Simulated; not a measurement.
What does the program print for the nuclei with this input?

The cell is a COD entry, ions relaxed with PBE at fixed cell.

```yaml
crystal:
  lattice:
    - [5.9336, 0.0, 0.0]
    - [0.0, 5.9336, 0.0]
    - [0.0, 0.0, 5.9336]
  atoms:
    - { symbol: Ru, position: [0.0, 0.0, 0.0], spin: 2.0 }
    - { symbol: Ru, position: [0.5, 0.0, 0.5], spin: 2.0 }
    - { symbol: Ru, position: [0.5, 0.5, 0.0], spin: 2.0 }
    - { symbol: Ru, position: [0.0, 0.5, 0.5], spin: 2.0 }
    - { symbol: Se, position: [0.3792230126, 0.3792230126, 0.3792230126] }
    - { symbol: Se, position: [0.1207769874, 0.6207769874, 0.8792230126] }
    - { symbol: Se, position: [0.8792230126, 0.1207769874, 0.6207769874] }
    - { symbol: Se, position: [0.6207769874, 0.8792230126, 0.1207769874] }
    - { symbol: Se, position: [0.6207769874, 0.6207769874, 0.6207769874] }
    - { symbol: Se, position: [0.8792230126, 0.3792230126, 0.1207769874] }
    - { symbol: Se, position: [0.1207769874, 0.8792230126, 0.3792230126] }
    - { symbol: Se, position: [0.3792230126, 0.1207769874, 0.8792230126] }
magnetization:
  spin_polarized: true
kpoints:
  mp_grid: { grid: [5, 5, 5] }
scf:
  occupations: { method: fermi_dirac, width: 0.02 }
hamiltonian:
  xc: r2scan
  pseudopotentials: { kind: paw }
output:
  forces: true
  stress: true
  populations: true
  efg: { quadrupole_moments_barn: { Ru: 0.079 }, contact_densities: true }
  write_density: true
  write_potential: true
  elf: true
  volumetric_format: npy
```

```sh
dft run input.yaml --threads 1 --pin off --max-ram 3072MiB --backend cpu --events-out ev --progress --plain --runs-dir out
```

Of the output, the block on the nuclei alone is shown; the set-up, the SCF iterations, energies, forces and stress are cut. One atom of each set with nearly equal values is shown.

```
--- PAW observables at the nuclei: V_zz in 10²¹ V/m², potentials from the cell's mean, atoms counted from 1 ---
  atom   1  Ru V_zz =    -5.801264   η = 0.0000   by run symmetry: allowed   C_q = -11.0816 MHz
            electrostatic potential = -6796.124253 V   contact ρ = 718966.462978 e/Å³   contact ρ_s (e/Å³): all electrons -0.000068, valence -0.000068
  atom   5  Se V_zz =   +28.816404   η = 0.0000   by run symmetry: allowed
            electrostatic potential = -4716.285927 V   contact ρ = 262660.686176 e/Å³   contact ρ_s (e/Å³): all electrons +0.000047, valence +0.000041
```

The run took 3 min of wall time (3 min of CPU time) and 1.3 GiB at its peak, on 1 thread of Arm Neoverse V1 (aarch64; 8 cores open to the job, memory cap 3.0 GiB, no GPU), a shared host with a load of 0.4 a core.

The program didn't check the stability of this electronic state in full, so a lower one may lie near. Without spin–orbit coupling (the program notes it for Ru) the gradients can shift by some per cent, and by up to a factor of two, as the program warns. With these PAW files V_zz is typically within 2 to 3 % of all-electron values, but misses above 10 % occur on Ru. With a gap of 0.4 eV on this mesh, the gradients can still move by some per cent as the k-mesh gets denser. The start moments die out, and the run ends without spin.
